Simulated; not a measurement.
# MgZnO2: a closer look at a trial structure, part 2 of 2

The task, for MgZnO2: see how the gap depends on the functional.

DFT PBE, scalar-relativistic, plane waves, PAW. The steps go on from the part before.

### 3 Level of theory: LDA

input.yaml

```yaml
crystal:
  lattice:
    - [3.2811505544, 0.0, 0.0]
    - [0.0, 3.2811505544, 0.0]
    - [0.0, 0.0, 4.5496366037]
  atoms:
    - { symbol: Mg, position: [0.5, 0.5, 0.5] }
    - { symbol: Zn, position: [0.0, 0.0, 0.0] }
    - { symbol: O, position: [0.5, 0.0, 0.2539454842] }
    - { symbol: O, position: [0.0, 0.5, 0.7460545158] }
basis:
  ecutwfc: 420
kpoints:
  mp_grid: { grid: [8, 8, 6] }
  band_path:
    path:
      - [[0.0, 0.0, 0.0], [0.0, 0.5, 0.0], [0.5, 0.5, 0.0], [0.0, 0.0, 0.0], [0.0, 0.0, 0.5], [0.0, 0.5, 0.5], [0.5, 0.5, 0.5], [0.0, 0.0, 0.5]]
      - [[0.0, 0.5, 0.0], [0.0, 0.5, 0.5]]
      - [[0.5, 0.5, 0.0], [0.5, 0.5, 0.5]]
    npoints: 14
hamiltonian:
  xc: lda
scf:
  occupations: { method: gaussian, width: 0.02 }
  n_extra_bands: 10
output:
  forces: true
  stress: true
  eigenvalues: true
  populations: true
  dos: { projected: true, de: 0.02, nscf_kmesh: { grid: [12, 12, 9] } }
  bader: true
  write_density: true
  write_potential: true
  elf: true
  volumetric_format: npy
```

Run with:

```sh
$ dft run input.yaml --threads 1 --pin off --max-ram 2560MiB --backend cpu --events-out ev --progress --plain --runs-dir out
```

What it wrote:

```text
Warning: RAYON_NUM_THREADS=1 ignored (pool sized by the plan → 1); use --threads N
scf.n_extra_bands = 10 over 17 filled bands (N_el = 34.0): the run solves 27 bands
Engine: dft, x86_64-unknown-linux-gnu
Pseudopotentials: kind: paw
Pseudopotential: Mg, paw, valence charge 10, recommended cutoff 420 eV (normal), Mg.paw
Pseudopotential: Zn, paw, valence charge 12, recommended cutoff 420 eV (normal), Zn.paw
Pseudopotential: O, paw, valence charge 6, recommended cutoff 420 eV (normal), O.paw
Functional definition: SPW92
  exchange = slater_x
  correlation = pw_c
Crystal: 4 atoms, lattice volume = 48.981 Å³
Basis set: ecut = 420 eV, 983 PW (Γ)
Bands: 27, of which v1, the nominal top of the filled ones, is band 17 counted from 1 (16 counted from 0)
Symmetry: 8 space group operations
Space group: P-4m2 (ITA 115), of the structure as read, at distance tolerance 3.7e-5 Å
k-points: 60 of 384 (time reversal used)
Non-local potential: Mg, projectors of the file, l = 0: 3, l = 1: 2, l = 2: 1
Non-local potential: Zn, projectors of the file, l = 0: 2, l = 1: 2, l = 2: 3, l = 3: 1
Non-local potential: O, projectors of the file, l = 0: 2, l = 1: 2, l = 2: 1
PAW form: soft (Blöchl's): semilocal exchange-correlation on the pseudo side does not see the compensation charge
PAW frozen core: Mg, regenerated for the run's functional, and the local potential with it (the file was generated under x = pbe(κ = 0.804, μ = 0.2195149727645171), c = pbe(β = 0.06672455060314922))
PAW frozen core: Zn, regenerated for the run's functional, and the local potential with it (the file was generated under x = pbe(κ = 0.804, μ = 0.2195149727645171), c = pbe(β = 0.06672455060314922))
PAW frozen core: O, regenerated for the run's functional, and the local potential with it (the file was generated under x = pbe(κ = 0.804, μ = 0.2195149727645171), c = pbe(β = 0.06672455060314922))
PAW one-centre angular grid: Mg, 110 points (default); XC on 64 Gauss nodes
PAW one-centre angular grid: Zn, 590 points (default); XC on 64 Gauss nodes
PAW one-centre angular grid: O, 110 points (default); XC on 64 Gauss nodes
Initial density: superposition of atomic densities (neutral atoms: chi_scale 0, normalization atom), corrected by the library's trained network
Initial wavefunctions: pseudopotential atomic-orbital guess
Functional: x = slater, c = lda
SCF iter   1: F=—  HF=-6261.657332 eV  |F-HF|=—  |Δ(HF+E_count)|=         —  Δρ=1.80e-2  dr2=1.42e-1  ethr=1.77e-3  ⟨swp⟩=6.2  Hψ=8230  notcnv=0  defer=2
preconditioner: auto → none  [insulator: Δε(μ)=1.644 eV  Ē_g=16.680 eV  σ=0.020 eV  W_gap=1.00  n_scr=14 (ndim 8)  ℏωp=27.1 eV  f_vac=0.017  D(μ)=0.00/eV (n_scr^D=0)  ε∞_Penn≈3.6]
SCF iter   2: F=—  HF=-6261.630276 eV  |F-HF|=—  |Δ(HF+E_count)|=   2.71e-2  Δρ=1.25e-2  dr2=5.24e-2  ethr=4.17e-4  ⟨swp⟩=2.1  Hψ=3286  notcnv=0  defer=171
SCF iter   3: F=—  HF=-6261.615448 eV  |F-HF|=—  |Δ(HF+E_count)|=   1.48e-2  Δρ=1.82e-3  dr2=8.36e-4  ethr=1.54e-4  ⟨swp⟩=2.0  Hψ=2418  notcnv=0  defer=171
SCF iter   4: F=—  HF=-6261.615000 eV  |F-HF|=—  |Δ(HF+E_count)|=   4.48e-4  Δρ=9.78e-4  dr2=2.36e-4  ethr=2.46e-6  ⟨swp⟩=2.0  Hψ=2894  notcnv=0  defer=171
SCF iter   5: F=—  HF=-6261.614897 eV  |F-HF|=—  |Δ(HF+E_count)|=   1.03e-4  Δρ=1.74e-4  dr2=6.74e-6  ethr=6.94e-7  ⟨swp⟩=2.0  Hψ=2108  notcnv=0  defer=171
SCF iter   6: F=—  HF=-6261.614893 eV  |F-HF|=—  |Δ(HF+E_count)|=   4.22e-6  Δρ=3.11e-5  dr2=2.46e-7  ethr=1.98e-8  ⟨swp⟩=2.0  Hψ=2512  notcnv=0  defer=171
SCF iter   7: F=-6261.614892 eV  HF=-6261.614892 eV  |F-HF|=8.83e-9  |Δ(HF+E_count)|=   1.74e-7  Δρ=8.97e-6  dr2=1.75e-8  ethr=2.94e-10  ⟨swp⟩=11.9  Hψ=11050  notcnv=0
SCF 1 converged in 7 iterations: F = -6261.614892 eV  dr2 = 1.75e-8
NSCF: frozen V_eff on 129 k-points
NSCF: frozen V_eff on 140 k-points
SCF converged after 7 iterations
Free energy (F): -6261.614892 eV
Harris-Foulkes:  -6261.614892 eV  (|F-HF|=8.83e-9)
Internal energy: -6261.614892 eV  (E = F + TS)
E sigma→0 (E₀):  -6261.614892 eV
Fermi energy:    6.190406 eV
--- Per-component energies (eV) ---
  E_band       = -327.001057
  E_kinetic    = 555.998704
  E_local      = -3912.534832  (includes V_loc(G=0)·N_el)
  E_nonlocal   = 817.133718
  E_hartree    = 1497.304867
  E_xc         = -308.849190
  E_vxc        = -276.962025  (∫ρ·V_xc dr)
  E_paw        = -2324.909538  (= ΣΔE_a)
  E_vpaw       = -505.253076  (= ΣTr[D̂ρ^β])
  E_aug_tail   = 0.004637  (compensation charges beyond the density's cutoff)
  E_ewald      = -2587.664722
  E_core_change = 1.901464  (= ΣΔE_core)
  E_smearing   = -0.000000  (= −TS)
  E_closure    = -0.000000  (closes the sum)
  Σ components = -6261.614892   (vs F -6261.614892, Δ=0.00e0)
--- Forces (eV/Å), atoms counted from 1 ---
  atom   1  Mg     0.00000000     0.00000000     0.00000000
  atom   2  Zn     0.00000000     0.00000000     0.00000000
  atom   3  O     -0.00000000     0.00000000    -0.23117709
  atom   4  O     -0.00000000     0.00000000     0.23117709
  max |Σ_I F_I| component: 5.55e-17 eV/Å
--- Stress (GPa, compression-positive) ---
       -9.188525       0.000000      -0.000000
        0.000000      -9.188525       0.000000
       -0.000000       0.000000      -9.067139
  P = ⅓ Tr σ = -9.1481 GPa (-91.481 kbar)
--- Band table (eV; the first three rows and the last of 60) ---
  k-point 0: bands = ["-66.2626", "-33.7060", "-33.6938", "-33.6938", "-11.3582", "-10.4417", "0.3411", "0.5001", "0.5001", "0.6823", "1.3306", "2.4653", "3.5419", "3.5419", "5.1480", "5.2771", "5.2771", "7.1035", "10.8317", "15.7763", "16.5585", "19.0618", "19.0618", "19.7880", "20.7842", "20.7842", "24.8859"]
  k-point 1: bands = ["-66.2626", "-33.7060", "-33.6938", "-33.6938", "-11.2991", "-10.5051", "0.3078", "0.4878", "0.4878", "0.6799", "1.3307", "2.4978", "3.6102", "3.6102", "4.7721", "5.2147", "5.2147", "7.7212", "10.8785", "15.8999", "16.5124", "18.9961", "18.9961", "19.3415", "20.6634", "20.6634", "22.8951"]
  k-point 2: bands = ["-66.2626", "-33.7062", "-33.6938", "-33.6938", "-11.1360", "-10.6769", "0.2505", "0.4634", "0.4634", "0.6716", "1.3310", "2.5518", "3.7633", "3.7633", "4.2896", "5.0702", "5.0702", "8.8791", "10.7596", "16.1537", "16.8581", "18.4460", "18.8783", "18.8783", "20.2403", "20.4590", "20.4590"]
  k-point 59: bands = ["-66.2609", "-33.7125", "-33.7125", "-33.7006", "-10.4611", "-10.4611", "0.4686", "0.8091", "0.8534", "1.2547", "1.2547", "2.1538", "2.7800", "2.8583", "3.2016", "3.2016", "3.7593", "12.5260", "12.5260", "14.2068", "15.9659", "16.3216", "17.5150", "17.5150", "17.8200", "22.3442", "24.5748"]
--- Löwdin populations: 4 sites ---
  site symbol       q [e]
     0     Mg      8.4737
     1     Zn     10.6157
     2      O      7.2895
     3      O      7.2895
  spilling = 0.009754 (of n_electrons = 34.000000)
--- Bader charges: 4 sites ---
  site symbol  charge [e]  shift [e]
     0     Mg      1.6837     0.0058
     1     Zn      1.1347     0.0101
     2      O     -1.4092     0.0080
     3      O     -1.4092     0.0080
  estimated error of the sums over rays = 3.1e-4 e
```

It took 83 s on 1 thread of Intel Xeon at 2.70GHz, shared host; peak memory 0.4 GiB.

Per atom:

| atom | Löwdin electrons | Bader charge (e) | Bader volume (Å³) |
| --- | --- | --- | --- |
| Mg1 | 8.47 | +1.68 | 5.4 |
| Zn2 | 10.62 | +1.13 | 11.8 |
| O3 | 7.29 | -1.41 | 15.9 |
| O4 | 7.29 | -1.41 | 15.9 |

The Löwdin counts miss 0.33 of the 34 electrons, which the atomic orbitals do not span, so they are no charges.

From bands.tsv, the levels nearest the gap at the path's corners, in eV from the valence-band top:

```
point  band 14  band 15  band 16  band 17  band 18  band 19
    Γ    -1.74    -0.13     0.00     0.00     1.83     5.55
    X    -1.68    -1.23    -0.83    -0.43     6.18     6.82
    M    -1.59    -1.59    -1.56    -1.50     5.52     5.52
    Γ    -1.74    -0.13     0.00     0.00     1.83     5.55
    Z    -1.42    -1.17    -0.29    -0.29     4.53     4.99
    R    -0.84    -0.74    -0.34    -0.29     5.77     7.48
    A    -2.42    -2.08    -2.08    -1.52     7.25     7.25
    Z    -1.42    -1.17    -0.29    -0.29     4.53     4.99
    X    -1.68    -1.23    -0.83    -0.43     6.18     6.82
    R    -0.84    -0.74    -0.34    -0.29     5.77     7.48
    M    -1.59    -1.59    -1.56    -1.50     5.52     5.52
    A    -2.42    -2.08    -2.08    -1.52     7.25     7.25
```

Highest filled and lowest empty level along the path:

```
distance (1/Å)  highest filled (eV)  lowest empty (eV)
          0.00                 0.00               1.83
          0.27                -0.04               2.64
          0.55                -0.17               4.06
          0.82                -0.37               5.62
          1.09                -0.54               6.20
          1.37                -1.12               6.17
          1.64                -1.38               5.78
          1.91                -1.50               5.52
          2.30                -1.18               5.46
          2.69                -0.56               4.21
          3.08                -0.07               2.30
          3.37                -0.01               1.96
          3.56                -0.10               2.75
          3.76                -0.23               3.77
          3.96                -0.29               4.53
          4.23                -0.29               4.79
          4.51                -0.30               5.32
          4.78                -0.31               5.71
          5.05                -0.31               5.94
          5.33                -0.64               6.92
          5.60                -1.24               7.35
          5.87                -1.52               7.25
          6.26                -0.92               7.09
          6.65                -0.30               5.72
          7.04                -0.26               4.68
          7.28                -0.43               6.17
          7.48                -0.41               6.09
          7.67                -0.37               5.91
          7.87                -0.31               5.77
          8.02                -1.54               5.59
          8.21                -1.54               6.10
          8.41                -1.52               6.85
          8.61                -1.52               7.25
```

States per cell in windows of 1 eV, from dos.tsv and pdos.tsv (zero at the valence-band top):

| from | to | total | Zn 4s | Zn 3d | O 2p |
| --- | --- | --- | --- | --- | --- |
| -5 | -4 | 9.15 | 0.16 | 7.08 | 1.77 |
| -4 | -3 | 2.61 | 0.22 | 1.12 | 1.15 |
| -3 | -2 | 1.99 | 0.06 | 0.36 | 1.39 |
| -2 | -1 | 4.20 | 0.01 | 0.54 | 3.44 |
| -1 | 0 | 3.65 | 0.01 | 0.55 | 2.99 |
| 0 | 1 | 0.00 | 0.00 | 0.00 | 0.00 |
| 1 | 2 | 0.00 | 0.00 | 0.00 | 0.00 |
| 2 | 3 | 0.06 | 0.02 | 0.00 | 0.01 |
| 3 | 4 | 0.19 | 0.06 | 0.00 | 0.04 |
| 4 | 5 | 0.41 | 0.15 | 0.00 | 0.10 |
| 5 | 6 | 1.00 | 0.34 | 0.00 | 0.18 |
| 6 | 7 | 1.18 | 0.22 | 0.00 | 0.14 |

Below -5 eV lie 12 or so more states.

Density in a lattice plane of the grid's cell (edges 3.28 and 4.55 Å, at 0.000 of the third edge), which holds Zn and O.

Values in e/Å³, 12 rows by 8 columns:
```
10.84  2.90  0.45  0.12  0.08  0.12  0.45  2.90
 0.91  0.54  0.18  0.07  0.04  0.07  0.18  0.54
 0.18  0.15  0.08  0.04  0.03  0.04  0.08  0.15
 0.07  0.06  0.05  0.04  0.03  0.04  0.05  0.06
 0.04  0.04  0.05  0.06  0.07  0.06  0.05  0.04
 0.03  0.04  0.08  0.17  0.23  0.17  0.08  0.04
 0.04  0.07  0.21  0.66  1.10  0.66  0.21  0.07
 0.07  0.13  0.50  2.44  4.75  2.44  0.50  0.13
 0.18  0.23  0.77  4.02  7.23  4.02  0.77  0.23
 0.91  0.59  0.66  2.30  4.24  2.30  0.66  0.59
10.84  2.86  0.59  0.63  0.83  0.63  0.59  2.86
46.19  8.84  0.66  0.22  0.20  0.22  0.66  8.84
```
Columns run along the first of these edges and rows up along the second, over one cell in 8 and 12 even steps from the bottom left corner. Atoms in the plane (fractional): Zn at (0.00, 0.00), O at (0.50, 0.25).

ELF in the same plane.

Values, 12 rows by 8 columns:
```
0.01 0.06 0.19 0.12 0.09 0.12 0.19 0.06
0.14 0.17 0.16 0.09 0.05 0.09 0.16 0.17
0.12 0.12 0.10 0.06 0.03 0.06 0.10 0.12
0.06 0.06 0.04 0.04 0.04 0.04 0.04 0.06
0.03 0.03 0.04 0.11 0.17 0.11 0.04 0.03
0.02 0.03 0.16 0.44 0.57 0.44 0.16 0.03
0.03 0.10 0.45 0.74 0.81 0.74 0.45 0.10
0.06 0.19 0.64 0.78 0.69 0.78 0.64 0.19
0.12 0.18 0.67 0.70 0.29 0.70 0.67 0.18
0.14 0.15 0.43 0.80 0.71 0.80 0.43 0.15
0.01 0.05 0.18 0.58 0.75 0.58 0.18 0.05
0.00 0.01 0.15 0.19 0.33 0.19 0.15 0.01
```
Columns run along the first of these edges and rows up along the second, over one cell in 8 and 12 even steps from the bottom left corner. Atoms in the plane (fractional): Zn at (0.00, 0.00), O at (0.50, 0.25).

Both are smooth fields of the valence electrons: close to the nuclei they are not physical.

Outside the cores ELF peaks at 0.85 in the shell around O, 0.6 Å from O.

### 4 Comparison of the levels of theory

| level | gap (eV) | gap less that of HSE06 (eV) | pressure (GPa) | CPU time | against the first |
| --- | --- | --- | --- | --- | --- |
| PBE | 1.90 | -1.66 | 0.0 | 67 s | × 1 |
| HSE06 | 3.56 | +0.00 | -3.9 | 11 min | × 9.7 |
| LDA | 1.83 | -1.74 | -9.1 | 83 s | × 1.2 |

All at the geometry relaxed with the first. Hybrids ran on coarser meshes and shorter paths, so their times and gaps are not like for like.

### 5 Summary of results

What follows sums up all 2 parts.

```
           quantity                          value
        gap (HSE06)    3.56 eV, direct on the path
          gap (LDA)    1.83 eV, direct on the path
Bader charges (LDA)  Mg +1.68, Zn +1.13, O -1.41 e
```

What this shows: The gap runs from 1.83 eV with LDA to 3.56 eV with HSE06. Exact exchange in HSE06 widens it by 1.66 eV. At this fixed cell LDA gives -9.1 GPa, so it would relax to a smaller volume. HSE06 cost 9.7 times the CPU time of PBE on a shared host.
